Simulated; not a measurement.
This Sn2Ge structure is the end of a relaxation. The cell was found from a proposed guess, not taken from experiment.

The calculation used DFT PBE, scalar-relativistic, plane waves, PAW. Cutoff 420 eV, Γ-centred mesh, Gaussian smearing, no spin polarisation.

```xyz
6
Lattice="4.4980 0.0000 0.0000 -2.2490 3.8954 0.0000 0.0000 0.0000 11.0583" Properties=species:S:1:pos:R:3 pbc="T T T"
Sn    0.0000    2.5969    8.9451
Sn    2.2490    1.2985    2.1132
Sn    0.0000    2.5969    6.0702
Sn    2.2490    1.2985    4.9881
Ge    0.0000    0.0000    9.8053
Ge    0.0000    0.0000    1.2529
```

Energies over the elements count from the elements' standard structures at the same level, with no fitted energy shifts. The references include grey tin.

Q: What space group does it have?

A: P-3m1 (No. 164), with Sn and Ge ordered on diamond sites. Conventional cell: a = 4.498 Å, c = 11.058 Å. Around Sn on its first site lie 3 Ge at 2.74 Å and 1 Sn at 2.87 Å; Sn on its second site is surrounded by 4 Sn at 2.81–2.87 Å; around Ge lie 1 Ge at 2.51 Å and 3 Sn at 2.74 Å.

Q: How far does it lie from the elements in energy?

A: +0.04 eV/atom. The separate elements lie lower, so it is unstable against them.

Q: Is it a metal?

A: There is no gap on the 12×12×4 mesh, but valence and conduction bands overlap by only 0.22 eV, so at this level it is a semimetal.

The last run used a 12×12×4 mesh (in the run's order of axes) for its 6-atom cell and Gaussian smearing of 0.10 eV. The zero gap may come from the functional, which often closes small gaps. A later test with randomly moved atoms came back to the same energy, though modes that don't fit the test's cell weren't probed.

Time and hardware: of two of the runs behind this (PBE cell relaxation; inputs of 6 atoms), the shorter took 23 s of wall time and the longer 3.6 min, on one thread of Intel Xeon at 2.7 GHz. Launch command: `dft run input.yaml --threads 1 --pin off --max-ram 2560MiB --backend cpu --events-out ev --progress --plain --runs-dir out`. The hosts were shared, and the program was a development build.
